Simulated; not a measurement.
The calculation used DFT PBE, scalar-relativistic, plane waves, PAW. All cells share a 420 eV cutoff and Γ-centred k meshes spaced about 0.3 Å⁻¹ or finer (0.25 for metals, 2π included). No spin polarisation.

Relaxed structures of SiPdRu5, with energies over the first row. Coordination counts Pd or Ru atoms around Si (for each partner element, those within 1.25 times its shortest distance or 1.15 times the sum of covalent radii, where it is the nearest in units of that sum or under 1.3; a plus sign parts groups by distance over the sum of covalent radii).

```csv
#,form,sites,V (Å³/atom),coordination,ΔE (meV/atom)
1,P4/mmm,"Si 1b; Ru 1a, 4i; Pd 1c",14.4,Si 8,0
2,P4/mmm,"Si 1a; Ru 4i, 1c; Pd 1b",14.9,Si 12,130
```

A further structure, relaxed alike:

```yaml
crystal:
  lattice:
    - [3.95235, 0.00000, 0.00000]
    - [0.00000, 3.95235, 0.00000]
    - [0.00000, 0.00000, 6.45923]
  atoms:
    - { symbol: Si, position: [0.00000, 0.00000, 0.50000] }
    - { symbol: Ru, position: [0.50000, 0.50000, 0.00000] }
    - { symbol: Ru, position: [0.50000, 0.00000, 0.28455] }
    - { symbol: Ru, position: [0.00000, 0.50000, 0.28455] }
    - { symbol: Ru, position: [0.50000, 0.00000, 0.71545] }
    - { symbol: Ru, position: [0.00000, 0.50000, 0.71545] }
    - { symbol: Pd, position: [0.00000, 0.00000, 0.00000] }
```

Question: Place it among the others.

Answer: It is the lowest, 84 meV/atom below row 1, with space group P4/mmm (No. 123) and 14.4 Å³/atom. Counting Pd or Ru atoms around Si, this cell has Si 8+2 and row 1 has Si 8. Si has 8 Ru at 2.42 Å and 2 Pd at 3.23 Å; Ru on a site of symmetry 4/mmm has 8 Ru at 2.70 Å and 4 Pd at 2.79 Å; Ru on a site of symmetry 2mm has 2 Si at 2.42 Å, 2 Pd at 2.70 Å and 7 Ru at 2.70–2.79 Å; Pd is surrounded by 12 Ru at 2.70–2.79 Å and 2 Si at 3.23 Å.

Even the lowest cell shown lies +0.08 eV/atom against the elements' standard structures at this level. Trial moments fell under 0.15 μB along the way in P4/mmm; another start might hold them. With atoms moved at random, the further cell came back. Row 1 and row 2 had no clear such test and can be saddle points. Some structure types and database cells were kept out of the candidates from the start, so a known form may be missing.

Wall times, where recorded: PBE single point (3 runs, 7 atoms), 71 to 98 s each on one thread; PBE cell relaxation (3 runs, 7 atoms), 3.8 to 5.3 min each on one thread; PBE phonon run, 28 min on 3 threads. They ran on Intel Xeon at 2.5 GHz (Skylake/Cascade Lake). Launch command of the longest: `dft run input.yaml --threads 3 --pin off --max-ram 7680MiB --backend cpu --events-out ev --progress --plain --runs-dir out`. This isn't a like-for-like benchmark. The hosts were shared with other jobs. The program was a development build.
